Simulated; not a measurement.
**Competing defect configurations in zincblende BN, charge −1**

Calculated with an electronic-structure code (density functional theory, PAW, plane waves); no spin–orbit coupling unless a column names it. Supercell B32N33, charge −1, a = 7.212 Å, b = 7.212 Å, c = 7.212 Å, α = 90.00°, β = 90.00°, γ = 90.00°, the single k point (¼, ¼, ¼) without its symmetry partners. All starts hold the same atoms, so total energies compare directly. Each was relaxed with PBEsol in a fixed cell; other functionals are single points on PBEsol atoms.

Starts (places in fractions of the cell):
- start 1: an added N started as a split pair with a N atom at (0.625, 0.625, 0.625)
- start 2: N started in the widest void at (0.375, 0.375, 0.375)

Task: Which start is likely to end lowest, and by about how much?

Result: PBEsol: start 1, by 1.67 eV over the next; HSE06: start 1, by 1.90 eV over the next.

```csv
start,PBEsol energy above the lowest (eV),HSE06 energy above the lowest (eV),"moment (μB; PBEsol, HSE06)",nearest atoms at the end (Å)
start 1,0.00,0.00,0 (no spin),"N 1.31, B 1.40, B 1.40, B 2.18"
start 2,1.67,1.90,0 (no spin),"N 1.33, B 1.34, B 1.54, N 1.90"
```

The functionals agree on the lowest. By HSE06 the Boltzmann weight of the second against the lowest is about 3e-10 at 1000 K, before site counts and vibrations. All ends ran without spin; a pair of light atoms that share a site can have a triplet below.

Nearest atoms count from the first placed atom, else from the first vacant site. Each end is a point of small forces, not tested as a minimum, and a lower structure may exist that no start reached.

Wall time of the runs with 65 atoms in the input: HSE06 single point (2 runs), 5 to 51 s each on 7 to 8 threads, plus one NVIDIA GB200 GPU for one of the runs; PBEsol relaxation (2 runs), 5.1 to 61 s each on 7 to 8 threads, plus one NVIDIA GB200 GPU for one of the runs. They ran on 7 to 8 threads of Arm Neoverse V2, plus one NVIDIA GB200 GPU for 2 of the runs. Each time covers all that its run computed. The hosts were shared, so the times are rough. The program was a development build.
